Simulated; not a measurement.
**Equilibrium volume of YbN by functional**

```cif
data_structure
_symmetry_space_group_name_H-M 'P 1'
_symmetry_Int_Tables_number 1
_cell_length_a 3.3948
_cell_length_b 3.3948
_cell_length_c 3.3948
_cell_angle_alpha 60.000
_cell_angle_beta 60.000
_cell_angle_gamma 60.000
_cell_volume 27.66
loop_
_atom_site_label
_atom_site_type_symbol
_atom_site_fract_x
_atom_site_fract_y
_atom_site_fract_z
_atom_site_occupancy
Yb1 Yb 0.00000 0.00000 0.00000 1
N1 N 0.50000 0.50000 0.50000 1
```

The runs use the primitive cell with vectors (0.000, 2.400, 2.400), (2.400, 0.000, 2.400), (2.400, 2.400, 0.000) Å, to which the k mesh refers.

The cell was built from the rocksalt type and relaxed in the same program, and has space group Fm-3m; it needn't be a known or the stable phase.

Where the f shell is localised, expect the real compound to differ from this run without U.

Spin–orbit coupling is left out, though it moves levels of the heavy atoms by tenths of an eV or more.

All-electron LAPW, scalar-relativistic.

Numerical set-up: a Γ-centred 14×14×14 k mesh, Fermi–Dirac smearing of 0.08 eV, basis error target 0.25 meV/atom, no spin polarisation.

With PBE, a Birch–Murnaghan fit over five volumes gives V0 = 13.83 Å³/atom, B0 = 141.5 GPa and B0′ = 4.37. At the listed cell (13.83 Å³/atom) the functionals give these pressures:

```json
{"functional": "PBE", "P (GPa)": "0.03"}
{"functional": "LDA", "P (GPa)": "-11.20"}
{"functional": "PBEsol", "P (GPa)": "-6.43"}
{"functional": "r²SCAN", "P (GPa)": "-3.00"}
```

Question: Taking the stiffness at this cell, B = B0 + B0′P = 141.6 GPa, to hold for all functionals, estimate each one's zero-pressure volume for this shape.

Answer: Murnaghan's form from the cell, V0 = V (1 − B0′P/B)^(−1/B0′), gives LDA 12.92, PBEsol 13.27, r²SCAN 13.55 Å³/atom, against 13.83 for PBE; in length, LDA -2.2 %, PBEsol -1.4 %, r²SCAN -0.7 % from PBE. Each functional's own stiffness differs, by 20 to 30 % at times, and the shifts of volume are uncertain by as much.

Question: A second LDA run at V/V(cell) = 1.04 gives -15.54 GPa. Use both LDA points to improve its estimate.

Answer: The mean modulus over that step is −ΔP/Δln V = 111 GPa. A Murnaghan curve with the same B0′ through both points has B0 = 169 GPa and V0 = 12.79 Å³/atom, which replaces the first estimate of 12.92.

Cost: 9 timed runs behind this (inputs of 2 atoms) took 43 to 64 s of wall time each (median 50 s), on one thread of Arm Neoverse V2 (where recorded). Some hosts were shared, so the times are rough. The program was a development build.
